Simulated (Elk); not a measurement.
# Band table of SrTe (Fm-3m)

```
cell (Å)
  0.0000 3.1072 3.1072
  3.1072 0.0000 3.1072
  3.1072 3.1072 0.0000
atom  nuclear charge  fractional position
  1  38.00  0.0000 0.0000 0.0000
  2  52.00  0.5000 0.5000 0.5000
```

This is a prototype cell at a chosen volume, and whether it is the ground state is a separate question.

Computed with Elk 11.2.3 (with local patches); functional PBE, scalar-relativistic. Settings: a Γ-centred 8×8×8 k mesh, Fermi–Dirac smearing of 0.054 eV, R·Kmax = 7.5, lmax = 8, sphere radii Sr 2.40, Te 2.40 bohr, no spin polarisation. Methods: all-electron APW+lo with Dirac cores.

Spin–orbit coupling is left out of the bands (the Dirac cores keep it), which matters for the heavy atoms. Elk's basis wasn't converged run by run; on seven test crystals its gaps without spin–orbit coupling lay within 0.04 eV of a second all-electron code.

Path points, in fractions of the reciprocal vectors: Γ (0.000, 0.000, 0.000), X (0.500, 0.000, 0.500), U (0.625, 0.250, 0.625), K (0.375, 0.375, 0.750), L (0.500, 0.500, 0.500), W (0.500, 0.250, 0.750). The distance column jumps between branches of the path. Levels in eV from the valence-band top; bands 7 to 19, counted from the lowest band of the run. The gap is 1.05 eV.

```
# k(1/Å) point b7 b8 b9 b10 b11 b12 b13 b14 b15 b16 b17 b18 b19
0.000 Γ -16.24 -16.24 -16.24 -10.73 0.00 0.00 0.00 3.00 3.00 3.00 3.89 3.89 3.91
0.096 - -16.25 -16.25 -16.25 -10.70 -0.25 -0.05 -0.05 2.92 3.12 3.12 3.91 3.93 4.25
0.193 - -16.28 -16.25 -16.25 -10.61 -0.80 -0.18 -0.18 2.72 3.45 3.45 3.97 4.02 5.11
0.289 - -16.31 -16.26 -16.26 -10.49 -1.40 -0.34 -0.34 2.44 3.93 3.93 4.07 4.17 6.22
0.385 - -16.35 -16.27 -16.27 -10.35 -1.93 -0.49 -0.49 2.15 4.20 4.36 4.51 4.51 7.38
0.481 - -16.38 -16.28 -16.28 -10.22 -2.31 -0.62 -0.62 1.86 4.35 4.59 5.14 5.14 8.28
0.578 - -16.41 -16.30 -16.30 -10.12 -2.53 -0.72 -0.72 1.61 4.53 4.83 5.76 5.76 8.01
0.674 - -16.43 -16.31 -16.31 -10.07 -2.59 -0.79 -0.79 1.39 4.70 5.02 6.26 6.26 7.39
0.770 - -16.45 -16.32 -16.32 -10.06 -2.54 -0.83 -0.83 1.23 4.86 5.03 6.58 6.58 7.05
0.867 - -16.46 -16.33 -16.33 -10.07 -2.45 -0.86 -0.86 1.12 4.85 4.98 6.71 6.71 7.05
0.963 - -16.46 -16.33 -16.33 -10.08 -2.37 -0.87 -0.87 1.06 4.68 5.05 6.74 6.74 7.16
1.011 X -16.46 -16.33 -16.33 -10.08 -2.36 -0.87 -0.87 1.05 4.66 5.06 6.74 6.74 7.19
1.056 - -16.46 -16.33 -16.33 -10.08 -2.36 -0.91 -0.88 1.09 4.69 5.08 6.73 6.73 7.18
1.145 - -16.46 -16.35 -16.33 -10.04 -2.33 -1.20 -0.95 1.36 4.89 5.26 6.61 6.63 7.16
1.234 - -16.45 -16.37 -16.32 -9.98 -2.29 -1.61 -1.06 1.76 5.23 5.59 6.40 6.43 7.14
1.324 - -16.43 -16.40 -16.31 -9.90 -2.22 -2.04 -1.20 2.24 5.56 6.06 6.11 6.15 7.19
1.369 U -16.42 -16.42 -16.30 -9.86 -2.24 -2.18 -1.27 2.50 5.66 5.95 5.98 6.33 7.27
1.988 K -16.42 -16.42 -16.30 -9.86 -2.24 -2.18 -1.27 2.50 5.66 5.95 5.98 6.33 7.27
2.085 - -16.45 -16.40 -16.29 -9.79 -2.62 -2.06 -1.41 3.14 5.55 5.56 5.68 6.99 7.45
2.183 - -16.48 -16.38 -16.27 -9.74 -2.88 -1.90 -1.50 3.87 5.12 5.14 5.51 7.25 7.72
2.280 - -16.49 -16.36 -16.26 -9.75 -2.98 -1.72 -1.53 4.66 4.68 4.73 5.26 6.68 8.50
2.378 - -16.48 -16.33 -16.25 -9.82 -2.93 -1.50 -1.49 4.27 4.35 4.98 5.51 5.98 8.88
2.475 - -16.46 -16.31 -16.24 -9.95 -2.71 -1.38 -1.25 3.91 4.01 4.72 5.30 6.30 7.89
2.573 - -16.43 -16.29 -16.24 -10.11 -2.34 -1.19 -0.97 3.60 3.71 4.48 4.68 6.73 6.93
2.670 - -16.38 -16.28 -16.24 -10.29 -1.86 -0.94 -0.69 3.35 3.46 4.13 4.29 6.03 6.38
2.768 - -16.33 -16.26 -16.24 -10.47 -1.30 -0.64 -0.43 3.17 3.26 3.70 4.12 5.21 5.58
2.865 - -16.29 -16.25 -16.24 -10.61 -0.71 -0.34 -0.20 3.07 3.12 3.36 4.00 4.53 4.76
2.963 - -16.25 -16.25 -16.24 -10.70 -0.21 -0.10 -0.05 3.01 3.03 3.11 3.92 4.07 4.14
3.060 Γ -16.24 -16.24 -16.24 -10.73 0.00 0.00 0.00 3.00 3.00 3.00 3.89 3.89 3.91
3.152 - -16.25 -16.24 -16.24 -10.70 -0.18 -0.07 -0.07 3.03 3.05 3.05 4.00 4.00 4.08
3.244 - -16.29 -16.24 -16.24 -10.62 -0.63 -0.27 -0.27 3.06 3.19 3.19 4.32 4.32 4.55
3.337 - -16.33 -16.24 -16.24 -10.49 -1.19 -0.52 -0.52 3.08 3.40 3.40 4.81 4.81 5.19
3.429 - -16.39 -16.25 -16.25 -10.32 -1.77 -0.79 -0.79 3.12 3.68 3.68 5.40 5.40 5.87
3.521 - -16.44 -16.25 -16.25 -10.13 -2.32 -1.04 -1.04 3.21 4.01 4.01 6.06 6.06 6.42
3.613 - -16.50 -16.25 -16.25 -9.94 -2.80 -1.26 -1.26 3.36 4.40 4.40 6.59 6.73 6.73
3.705 - -16.54 -16.25 -16.25 -9.77 -3.19 -1.43 -1.43 3.57 4.83 4.83 6.32 7.30 7.30
3.797 - -16.58 -16.25 -16.25 -9.63 -3.47 -1.54 -1.54 3.82 5.27 5.27 5.92 7.46 7.46
3.890 - -16.59 -16.25 -16.25 -9.56 -3.62 -1.60 -1.60 4.01 5.60 5.60 5.61 7.26 7.26
3.936 L -16.59 -16.25 -16.25 -9.55 -3.63 -1.61 -1.61 4.05 5.56 5.66 5.66 7.21 7.21
3.983 - -16.59 -16.25 -16.25 -9.55 -3.62 -1.61 -1.61 4.05 5.52 5.66 5.67 7.22 7.24
4.079 - -16.58 -16.27 -16.26 -9.58 -3.54 -1.65 -1.59 4.07 5.20 5.71 5.77 7.27 7.34
4.174 - -16.56 -16.29 -16.26 -9.62 -3.37 -1.71 -1.56 4.07 4.77 5.82 5.98 7.23 7.34
4.269 - -16.53 -16.32 -16.28 -9.68 -3.14 -1.78 -1.54 4.04 4.37 5.95 6.28 6.84 7.43
4.365 - -16.49 -16.35 -16.29 -9.74 -2.87 -1.85 -1.55 3.99 4.08 5.94 6.50 6.51 7.67
4.460 - -16.46 -16.37 -16.31 -9.80 -2.56 -1.90 -1.62 3.92 3.94 5.55 6.55 6.56 8.13
4.555 - -16.42 -16.39 -16.34 -9.83 -2.26 -1.94 -1.76 3.89 3.91 5.16 6.53 6.70 8.64
4.651 W -16.40 -16.40 -16.36 -9.85 -2.01 -1.95 -1.95 3.90 3.90 4.99 6.51 6.76 8.89
4.743 - -16.41 -16.38 -16.36 -9.86 -2.10 -1.94 -1.77 3.17 4.65 4.98 6.50 6.76 8.27
4.834 - -16.43 -16.36 -16.35 -9.92 -2.21 -1.72 -1.55 2.48 4.94 5.38 6.37 6.76 7.51
4.926 - -16.45 -16.35 -16.34 -9.98 -2.28 -1.41 -1.31 1.88 4.89 5.89 6.02 6.75 7.19
5.018 - -16.46 -16.34 -16.34 -10.04 -2.33 -1.10 -1.07 1.39 4.81 5.35 6.48 6.75 7.16
5.110 - -16.46 -16.33 -16.33 -10.08 -2.36 -0.90 -0.90 1.09 4.69 5.08 6.71 6.74 7.18
5.156 X -16.46 -16.33 -16.33 -10.08 -2.36 -0.87 -0.87 1.05 4.66 5.06 6.74 6.74 7.19
```

Time and hardware: the Elk run behind this (2 atoms in its input) needed 27 s on one thread of AMD EPYC 7R43 (Zen 3). Launch command: `OMP_NUM_THREADS=1 elk`. The host was shared, so the time is rough.
